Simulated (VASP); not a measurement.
# YN (rocksalt): a LDA relaxation of cell and atoms in VASP

INCAR

```
EDIFF = 1E-7
LCHARG = .FALSE.
LREAL = .FALSE.
LASPH = .TRUE.
LWAVE = .FALSE.
PREC = Accurate
NBANDS = 15
SIGMA = 0.02
EDIFFG = -5E-3
NSW = 40
ISMEAR = -1
ENCUT = 600
ISIF = 3
IBRION = 2
NELM = 120
GGA = CA
```

KPOINTS

```
KPOINTS created by Atomic Simulation Environment
0
Gamma
8 8 8
0 0 0
```

POSCAR

```
Y  N
 1.0000000000000000
     0.0000000000000000    2.4531870892227805    2.4531870892227805
     2.4531870892227805    0.0000000000000000    2.4531870892227805
     2.4531870892227805    2.4531870892227805    0.0000000000000000
 Y   N
   1   1
Cartesian
 -0.0000000000000000  0.0000000000000000  0.0000000000000000
  2.4531870892227805  2.4531870892227805  2.4531870892227805
```

VASP ran with the recommended LDA PAW datasets (16 valence electrons in the cell).

Command

```
mpirun -np 1 vasp_std
```

OSZICAR

```
N       E                     dE             d eps       ncg     rms          rms(c)
DAV:   1     0.603939523938E+02    0.60394E+02   -0.91085E+03   870   0.120E+03
DAV:   2    -0.203836138029E+02   -0.80778E+02   -0.72637E+02  1172   0.243E+02
DAV:   3    -0.234957962698E+02   -0.31122E+01   -0.30937E+01  1061   0.400E+01
DAV:   4    -0.235371253761E+02   -0.41329E-01   -0.41312E-01  1060   0.471E+00
DAV:   5    -0.235378193703E+02   -0.69399E-03   -0.69399E-03  1032   0.478E-01    0.345E+01
DAV:   6    -0.202259436423E+02    0.33119E+01   -0.87431E+00   898   0.247E+01    0.368E+01
DAV:   7    -0.199370219703E+02    0.28892E+00   -0.52186E-01  1088   0.592E+00    0.256E+01
DAV:   8    -0.199138303440E+02    0.23192E-01   -0.23775E-01  1338   0.415E+00    0.789E+00
DAV:   9    -0.198855618905E+02    0.28268E-01   -0.29602E-02  1181   0.192E+00    0.118E+00
DAV:  10    -0.198855145466E+02    0.47344E-04   -0.54955E-03   912   0.654E-01    0.383E-01
DAV:  11    -0.198853895507E+02    0.12500E-03   -0.60905E-04   996   0.174E-01    0.354E-01
DAV:  12    -0.198853600638E+02    0.29487E-04   -0.56635E-05  1052   0.543E-02    0.410E-02
DAV:  13    -0.198853606025E+02   -0.53868E-06   -0.79927E-07   961   0.920E-03    0.232E-02
DAV:  14    -0.198853604791E+02    0.12344E-06   -0.22290E-07  1035   0.432E-03    0.228E-03
DAV:  15    -0.198853604711E+02    0.79617E-08   -0.15231E-08   498   0.124E-03
   1 F= -.19885360E+02 E0= -.19885200E+02  d E =-.198854E+02
```

From OUTCAR

```
k-points           NKPTS =     29   k-points in BZ     NKDIM =     29   number of bands    NBANDS=     15

   NELECT =      16.0000    total number of electrons

   dimension x,y,z NGX =    28 NGY =   28 NGZ =   28
   dimension x,y,z NGXF=    56 NGYF=   56 NGZF=   56

  energy-cutoff  :      600.00
  volume of cell :       28.01
      direct lattice vectors                 reciprocal lattice vectors
     0.000000000  2.410529256  2.410529256    -0.207423328  0.207423328  0.207423328
     2.410529256  0.000000000  2.410529256     0.207423328 -0.207423328  0.207423328
     2.410529256  2.410529256  0.000000000     0.207423328  0.207423328 -0.207423328

 k-points in reciprocal lattice and weights: KPOINTS created by Atomic Simulation Env
   0.00000000  0.00000000  0.00000000       0.002
   0.12500000  0.00000000  0.00000000       0.016
   0.25000000  0.00000000  0.00000000       0.016
   0.37500000  0.00000000  0.00000000       0.016
   0.50000000  0.00000000  0.00000000       0.008
   0.12500000  0.12500000  0.00000000       0.012
   0.25000000  0.12500000  0.00000000       0.047
   0.37500000  0.12500000  0.00000000       0.047
   ...

 E-fermi :   4.1983

 k-point     1 :       0.0000    0.0000    0.0000
  band No.  band energies     occupation
      1     -36.1720      2.00000
      2     -15.9000      2.00000
      3     -15.9000      2.00000
      4     -15.9000      2.00000
      5      -8.6104      2.00000
      6       4.1932      1.12769
      7       4.1932      1.12767
      8       4.1932      1.12767
      9       7.3055      0.00000
     10       7.3055      0.00000
     11       7.3055      0.00000
     12       8.7308      0.00000
     13       9.4359      0.00000
     14       9.4359      0.00000
     15      15.0680      0.00000

 k-point     2 :       0.1250    0.0000    0.0000
  band No.  band energies     occupation
      1     -36.1503      2.00000
      2     -16.1291      2.00000
      3     -15.9145      2.00000
      4     -15.9145      2.00000
      5      -8.3005      2.00000
      6       3.2648      2.00000
      7       3.6575      2.00000
      8       3.6575      2.00000
      9       7.4386      0.00000
     10       7.7033      0.00000
     11       7.7033      0.00000
     12       9.5714      0.00000
     13      10.2507      0.00000
     14      10.2507      0.00000
     15      16.1127      0.00000

 k-point     3 :       0.2500    0.0000    0.0000
  band No.  band energies     occupation
      1     -36.0976      2.00000
      2     -16.6272      2.00000
      3     -15.9490      2.00000
      4     -15.9490      2.00000
      5      -7.5861      2.00000
      6       1.6829      2.00000
      7       2.7333      2.00000
      8       2.7333      2.00000
      9       7.8930      0.00000
     10       8.7262      0.00000
     11       8.7262      0.00000
     12      11.0975      0.00000
     13      12.0212      0.00000
     14      12.0212      0.00000
     15      18.2004      0.00000

 k-point     4 :       0.3750    0.0000    0.0000
  band No.  band energies     occupation
      1     -36.0442      2.00000
      2     -17.0687      2.00000
      3     -15.9830      2.00000
      4     -15.9830      2.00000
      5      -6.8818      2.00000
      6       0.4259      2.00000
      7       2.0499      2.00000
      8       2.0499      2.00000
      9       8.9444      0.00000
     10      10.0427      0.00000
     11      10.0427      0.00000
     12      11.7784      0.00000
     13      13.8510      0.00000
     14      13.8510      0.00000
     15      18.5133      0.00000

 k-point     5 :       0.5000    0.0000    0.0000
  band No.  band energies     occupation
      1     -36.0219      2.00000
      2     -17.2390      2.00000
      3     -15.9969      2.00000
      4     -15.9969      2.00000
      5      -6.5807      2.00000
      6      -0.0601      2.00000
      7       1.8070      2.00000
      8       1.8070      2.00000
      9      10.0577      0.00000
     10      10.7690      0.00000
     11      10.7690      0.00000
     12      11.1469      0.00000
     13      14.8413      0.00000
     14      14.8413      0.00000
     15      18.1235      0.00000

 k-point     6 :       0.1250    0.1250    0.0000
  band No.  band energies     occupation
      1     -36.1432      2.00000
      2     -16.1203      2.00000
      3     -15.9578      2.00000
      4     -15.9578      2.00000
      5      -8.2370      2.00000
      6       2.6734      2.00000
      7       3.9146      2.00000
      8       3.9146      2.00000
      9       6.6117      0.00000
     10       8.2733      0.00000
     11       8.2733      0.00000
     12       9.2100      0.00000
     13       9.6587      0.00000
     14      11.4657      0.00000
     15      16.4288      0.00000

 k-point     7 :       0.2500    0.1250    0.0000
  band No.  band energies     occupation
      1     -36.1010      2.00000
      2     -16.4808      2.00000
      3     -16.0126      2.00000
      4     -15.9882      2.00000
      5      -7.7665      2.00000
      6       1.7150      2.00000
      7       3.1604      2.00000
      8       3.3765      2.00000
      9       6.5965      0.00000
     10       9.1426      0.00000
     11       9.2764      0.00000
     12      10.2218      0.00000
     13      10.6443      0.00000
     14      13.0976      0.00000
     15      18.2242      0.00000

 k-point     8 :       0.3750    0.1250    0.0000
  band No.  band energies     occupation
      1     -36.0478      2.00000
      2     -16.9045      2.00000
      3     -16.0467      2.00000
      4     -16.0425      2.00000
      5      -7.1956      2.00000
      6       0.8970      2.00000
      7       2.2727      2.00000
      8       2.6040      2.00000
      9       7.4113      0.00000
     10      10.2146      0.00000
     11      10.4597      0.00000
     12      11.5563      0.00000
     13      12.4371      0.00000
     14      14.2995      0.00000
     15      18.5429      0.00000

 k-point     9 :       0.5000    0.1250    0.0000
  band No.  band energies     occupation
      1     -36.0151      2.00000
      2     -17.1427      2.00000
      3     -16.1066      2.00000
      4     -16.0408      2.00000
      5      -6.8288      2.00000
      6       0.3606      2.00000
      7       1.9768      2.00000
      8       2.0620      2.00000
      9       8.8199      0.00000
     10      10.3244      0.00000
     11      10.9499      0.00000
     12      12.3521      0.00000
     13      14.2458      0.00000
     14      14.8473      0.00000
     15      17.6387      0.00000

 k-point    10 :      -0.3750    0.1250    0.0000
  band No.  band energies     occupation
      1     -36.0224      2.00000
      2     -17.0916      2.00000
      3     -16.1394      2.00000
      4     -15.9984      2.00000
      5      -6.8640      2.00000
      6       0.4001      2.00000
      7       1.9250      2.00000
      8       2.2261      2.00000
      9       9.0596      0.00000
     10      10.0838      0.00000
     11      10.2739      0.00000
     12      12.2235      0.00000
     13      14.0548      0.00000
     14      14.7707      0.00000
     15      17.8536      0.00000

 k-point    11 :      -0.2500    0.1250    0.0000
  band No.  band energies     occupation
      1     -36.0655      2.00000
      2     -16.7812      2.00000
      3     -16.1130      2.00000
      4     -15.9437      2.00000
      5      -7.2989      2.00000
      6       1.0951      2.00000
      7       2.2283      2.00000
      8       2.8392      2.00000
      9       8.0150      0.00000
     10       8.7927      0.00000
     11      10.2879      0.00000
     12      10.7927      0.00000
     13      12.7495      0.00000
     14      13.6467      0.00000
     15      18.8143      0.00000

 k-point    12 :      -0.1250    0.1250    0.0000
  band No.  band energies     occupation
      1     -36.1184      2.00000
      2     -16.3792      2.00000
      3     -16.0215      2.00000
      4     -15.9086      2.00000
      5      -7.8975      2.00000
      6       2.2150      2.00000
      7       2.8969      2.00000
      8       3.5224      2.00000
      9       7.5089      0.00000
     10       7.8928      0.00000
     11       8.9692      0.00000
     12       9.6486      0.00000
     13      11.3314      0.00000
     14      11.8648      0.00000
     15      17.5226      0.00000

 k-point    13 :       0.2500    0.2500    0.0000
  band No.  band energies     occupation
      1     -36.0736      2.00000
      2     -16.5310      2.00000
      3     -16.0957      2.00000
      4     -16.0957      2.00000
      5      -7.7715      2.00000
      6       1.4746      2.00000
      7       3.6886      2.00000
      8       3.6886      2.00000
      9       5.4053      0.00000
     10      10.0706      0.00000
     11      10.2476      0.00000
     12      10.2476      0.00000
     13      10.2541      0.00000
     14      14.2849      0.00000
     15      19.5351      0.00000

 ...

  Total        0.0043549      0.0043549      0.0043549      0.0000000      0.0000000      0.0000000
  in kB        0.2490705      0.2490705      0.2490705      0.0000000      0.0000000      0.0000000
  external PRESSURE =       0.2490705 kB  Pullay stress =       0.0000000 kB

 POSITION                                       TOTAL-FORCE (eV/Angst)
 -----------------------------------------------------------------------------------
      0.00000      0.00000      0.00000         0.000000     -0.000000      0.000000
      2.41053      2.41053      2.41053        -0.000000      0.000000     -0.000000
 -----------------------------------------------------------------------------------
    total drift:                                0.000000      0.000000      0.000000

  FREE ENERGIE OF THE ION-ELECTRON SYSTEM (eV)
  ---------------------------------------------------
  free  energy   TOTEN  =       -19.8853604711 eV

  energy  without entropy=      -19.8850393783  energy(sigma->0) =      -19.88519992
```

CONTCAR

```
Y  N
   1.00000000000000
     0.0000000000000000    2.4105292562505434    2.4105292562505434
     2.4105292562505434    0.0000000000000000    2.4105292562505434
     2.4105292562505434    2.4105292562505434    0.0000000000000000
  Y               N
     1     1
Direct
     0.0000000000000000    0.0000000000000000    0.0000000000000000
     0.5000000000000000    0.5000000000000000    0.5000000000000000

  0.00000000E+00  0.00000000E+00  0.00000000E+00
  0.00000000E+00  0.00000000E+00  0.00000000E+00
```

```
relaxed cell vector lengths : 3.409, 3.409, 3.409 Å
relaxed cell volume         : 28.01 Å³
```

The run was restarted once from its relaxed cell; OSZICAR and OUTCAR are the second run's.

The run (the restart alone) took about 18 s on one core of a shared host (Intel Xeon Platinum 8488C) and held 0.17 GiB at most.
